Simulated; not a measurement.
A relaxation computed with an electronic-structure code, from input to last step.

```yaml
crystal:
  lattice:
    - [3.9791302404, 0.0, 0.0]
    - [-1.9895651203, 3.4460278732, 0.0]
    - [0.0, 0.0, 9.1159957071]
  atoms:
    - { symbol: Zr, position: [0.7198, 0.0, 0.6666666667] }
    - { symbol: Zr, position: [0.0, 0.7198, 0.3333333333] }
    - { symbol: Zr, position: [0.2802, 0.2802, 0.0] }
    - { symbol: Ti, position: [0.4889, 0.0, 0.1666666667] }
    - { symbol: Ti, position: [0.0, 0.4889, 0.8333333333] }
    - { symbol: Ti, position: [0.5111, 0.5111, 0.5] }
basis:
  ecutwfc: 420
kpoints:
  mp_grid: { grid: [6, 6, 2] }
hamiltonian:
  xc: pbe
scf:
  occupations: { method: gaussian, width: 0.1 }
  lower_state_search: "off"
output:
  forces: true
  stress: true
  eigenvalues: true
relax:
  adjacent_minimum: "off"
  f_tol: 0.04
  max_steps: 70
  cell: { stress_tol: 0.4 }
```

```bash
dft run input.yaml --threads 1 --pin off --max-ram 2560MiB --backend cpu --events-out ev --progress --plain --runs-dir out
```

Method: DFT PBE, scalar-relativistic, plane waves, PAW.

Of 22 frames 10 are shown, positions in Å and forces in eV/Å; the SCF threshold varies from step to step. Steps run on the plane waves of an earlier cell, with a Pulay correction in the pressure. The basis is chosen afresh for the last frame, the zero of the energies, and at times for earlier ones too; energy and pressure step there, also at an unchanged geometry. Here that happened at step 11 (-21 meV/atom, 1.6 GPa); the frames before carry an error of that size.

```xyz
6
Lattice="3.9791 0.0000 0.0000 -1.9896 3.4460 0.0000 0.0000 0.0000 9.1160" Properties=species:S:1:pos:R:3:forces:R:3 pbc="T T T" step=1 free_energy_over_end_meV_per_atom=1235.34 pressure_GPa=9.81
Zr    2.8642    0.0000    6.0773    0.7379    0.0000    0.0000
Zr   -1.4321    2.4805    3.0387   -0.3690    0.6390    0.0000
Zr    0.5575    0.9656    0.0000   -0.3690   -0.6390    0.0000
Ti    1.9454    0.0000    1.5193    3.8714    0.0000    0.0000
Ti   -0.9727    1.6848    7.5967   -1.9357    3.3528    0.0000
Ti    1.0169    1.7613    4.5580   -1.9357   -3.3528    0.0000
6
Lattice="4.0868 0.0000 0.0000 -2.0434 3.5393 0.0000 0.0000 0.0000 8.8905" Properties=species:S:1:pos:R:3:forces:R:3 pbc="T T T" step=3 free_energy_over_end_meV_per_atom=738.38 pressure_GPa=1.18
Zr    3.0563    0.0000    5.9270   -0.4441    0.0000    0.0000
Zr   -1.5282    2.6469    2.9635    0.2220   -0.3846    0.0000
Zr    0.5153    0.8925    0.0000    0.2220    0.3846    0.0000
Ti    2.3980    0.0000    1.4818    0.3650    0.0000    0.0000
Ti   -1.1990    2.0767    7.4088   -0.1825    0.3161    0.0000
Ti    0.8444    1.4626    4.4453   -0.1825   -0.3161    0.0000
6
Lattice="4.3478 0.0000 0.0000 -2.1739 3.7653 0.0000 0.0000 0.0000 7.5574" Properties=species:S:1:pos:R:3:forces:R:3 pbc="T T T" step=6 free_energy_over_end_meV_per_atom=355.31 pressure_GPa=-0.49
Zr    3.0365    0.0000    5.0383   -0.3267    0.0000    0.0000
Zr   -1.5183    2.6297    2.5191    0.1633   -0.2829    0.0000
Zr    0.6556    1.1356    0.0000    0.1633    0.2829    0.0000
Ti    2.7591    0.0000    1.2596    0.2059    0.0000    0.0000
Ti   -1.3795    2.3894    6.2978   -0.1029    0.1783    0.0000
Ti    0.7943    1.3758    3.7787   -0.1029   -0.1783    0.0000
6
Lattice="4.5371 0.0000 0.0000 -2.2686 3.9293 0.0000 0.0000 0.0000 6.6546" Properties=species:S:1:pos:R:3:forces:R:3 pbc="T T T" step=8 free_energy_over_end_meV_per_atom=116.64 pressure_GPa=0.71
Zr    3.1005    0.0000    4.4364   -0.2224    0.0000    0.0000
Zr   -1.5502    2.6851    2.2182    0.1112   -0.1926    0.0000
Zr    0.7183    1.2442    0.0000    0.1112    0.1926    0.0000
Ti    2.9451    0.0000    1.1091    0.1432    0.0000    0.0000
Ti   -1.4725    2.5505    5.5455   -0.0716    0.1241    0.0000
Ti    0.7960    1.3787    3.3273   -0.0716   -0.1241    0.0000
6
Lattice="4.7331 0.0000 0.0000 -2.3665 4.0990 0.0000 0.0000 0.0000 6.0866" Properties=species:S:1:pos:R:3:forces:R:3 pbc="T T T" step=10 free_energy_over_end_meV_per_atom=36.24 pressure_GPa=0.02
Zr    3.1582    0.0000    4.0577   -0.0042    0.0000    0.0000
Zr   -1.5791    2.7351    2.0289    0.0021   -0.0037    0.0000
Zr    0.7875    1.3639    0.0000    0.0021    0.0037    0.0000
Ti    3.1514    0.0000    1.0144    0.0016    0.0000    0.0000
Ti   -1.5757    2.7292    5.0721   -0.0008    0.0014    0.0000
Ti    0.7908    1.3698    3.0433   -0.0008   -0.0014    0.0000
6
Lattice="4.8576 0.0000 0.0000 -2.4288 4.2068 0.0000 0.0000 0.0000 5.8407" Properties=species:S:1:pos:R:3:forces:R:3 pbc="T T T" step=13 free_energy_over_end_meV_per_atom=6.88 pressure_GPa=0.86
Zr    3.2488    0.0000    3.8938   -0.0171    0.0000    0.0000
Zr   -1.6244    2.8136    1.9469    0.0085   -0.0148    0.0000
Zr    0.8044    1.3933    0.0000    0.0085    0.0148    0.0000
Ti    3.2323    0.0000    0.9734   -0.0175    0.0000    0.0000
Ti   -1.6161    2.7992    4.8672    0.0087   -0.0151    0.0000
Ti    0.8127    1.4076    2.9203    0.0087    0.0151    0.0000
6
Lattice="5.1203 0.0000 0.0000 -2.5602 4.4343 0.0000 0.0000 0.0000 5.3247" Properties=species:S:1:pos:R:3:forces:R:3 pbc="T T T" step=15 free_energy_over_end_meV_per_atom=3.99 pressure_GPa=-0.93
Zr    3.4200    0.0000    3.5498   -0.0199    0.0000    0.0000
Zr   -1.7100    2.9618    1.7749    0.0099   -0.0172    0.0000
Zr    0.8502    1.4726    0.0000    0.0099    0.0172    0.0000
Ti    3.3662    0.0000    0.8874    0.1850    0.0000    0.0000
Ti   -1.6831    2.9152    4.4372   -0.0925    0.1602    0.0000
Ti    0.8771    1.5191    2.6623   -0.0925   -0.1602    0.0000
6
Lattice="5.0256 0.0000 0.0000 -2.5128 4.3523 0.0000 0.0000 0.0000 5.4347" Properties=species:S:1:pos:R:3:forces:R:3 pbc="T T T" step=17 free_energy_over_end_meV_per_atom=1.61 pressure_GPa=0.77
Zr    3.3521    0.0000    3.6232   -0.0032    0.0000    0.0000
Zr   -1.6760    2.9030    1.8116    0.0016   -0.0028    0.0000
Zr    0.8368    1.4493    0.0000    0.0016    0.0028    0.0000
Ti    3.3519    0.0000    0.9058   -0.0068    0.0000    0.0000
Ti   -1.6759    2.9028    4.5289    0.0034   -0.0058    0.0000
Ti    0.8369    1.4495    2.7174    0.0034    0.0058    0.0000
6
Lattice="4.9756 0.0000 0.0000 -2.4878 4.3090 0.0000 0.0000 0.0000 5.6106" Properties=species:S:1:pos:R:3:forces:R:3 pbc="T T T" step=20 free_energy_over_end_meV_per_atom=0.68 pressure_GPa=-0.38
Zr    3.3203    0.0000    3.7404   -0.0363    0.0000    0.0000
Zr   -1.6601    2.8754    1.8702    0.0182   -0.0314    0.0000
Zr    0.8277    1.4336    0.0000    0.0182    0.0314    0.0000
Ti    3.3373    0.0000    0.9351   -0.0435    0.0000    0.0000
Ti   -1.6686    2.8902    4.6755    0.0218   -0.0377    0.0000
Ti    0.8192    1.4189    2.8053    0.0218    0.0377    0.0000
6
Lattice="4.9962 0.0000 0.0000 -2.4981 4.3268 0.0000 0.0000 0.0000 5.5512" Properties=species:S:1:pos:R:3:forces:R:3 pbc="T T T" step=22 free_energy_over_end_meV_per_atom=0.00 pressure_GPa=-0.14
Zr    3.3279    0.0000    3.7008   -0.0029    0.0000    0.0000
Zr   -1.6639    2.8820    1.8504    0.0015   -0.0025    0.0000
Zr    0.8342    1.4448    0.0000    0.0015    0.0025    0.0000
Ti    3.3348    0.0000    0.9252   -0.0031    0.0000    0.0000
Ti   -1.6674    2.8880    4.6260    0.0016   -0.0027    0.0000
Ti    0.8307    1.4388    2.7756    0.0016    0.0027    0.0000
```

The start puts this composition into another compound's structure type, which needn't suit it. At the end the space group is R-3m (tolerance 0.05 Å).

Time: 80 s on 1 thread of Intel(R) Xeon(R) 6975P-C (Granite Rapids) (shared host), peak memory 0.45 GiB.

The k mesh is coarse.